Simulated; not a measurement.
Level of theory: DFT PBE, scalar-relativistic, plane waves, PAW. All cells share a 420 eV cutoff and Γ-centred k meshes spaced at most about 0.3 Å⁻¹ (about 0.25 or finer for metals, 2π included). No spin polarisation.

Temperature and zero-point effects are left out.

Task: Which of these relaxed structures of BaBe₄ is the lowest in energy?
A.

```
CELL_PARAMETERS angstrom
2.15068 1.24169 5.78437
-2.15068 1.24169 5.78437
0.00000 -2.48339 5.78437
ATOMIC_POSITIONS crystal
Ba 0.00000 0.00000 0.00000
Be 0.50000 0.50000 0.50000
Be 0.00000 0.00000 0.50000
Be 0.50000 0.00000 0.00000
Be 0.00000 0.50000 0.00000
```

B.

```
CELL_PARAMETERS angstrom
4.93085 0.00000 0.00000
-2.46543 4.27025 0.00000
0.00000 0.00000 4.19989
ATOMIC_POSITIONS crystal
Ba 0.00000 0.00000 0.50000
Be 0.33333 0.66667 0.24416
Be 0.66667 0.33333 0.24416
Be 0.66667 0.33333 0.75584
Be 0.33333 0.66667 0.75584
```

C.

```
CELL_PARAMETERS angstrom
0.00000 3.70676 5.65289
2.14903 0.00000 5.65289
2.14903 3.70676 0.00000
ATOMIC_POSITIONS crystal
Ba 0.50000 0.50000 0.50000
Be 0.22986 0.22986 0.77014
Be 0.75000 0.75000 0.75000
Be 0.77014 0.77014 0.22986
Be 0.25000 0.25000 0.25000
```

Result: C. The next of these, A, lies 37 meV/atom higher. Forms: C Fmmm; A R-3m; B P6/mmm. Counting all near atoms (those within 1.25 times the shortest distance at each site; a plus sign parts nearer from farther groups): C has Ba 2+12, Be 6; A has Ba 6+6, Be 6; B has Ba 12, Be 2. Origin: A and B, invented; C, invented, then shaken at random and relaxed again. Even the lowest of the cells shown lies +0.16 eV/atom against the elements.

Cells relaxed within their symmetry can be saddle points. Some candidate types were left out of the draw beforehand, so a known form may be missing.
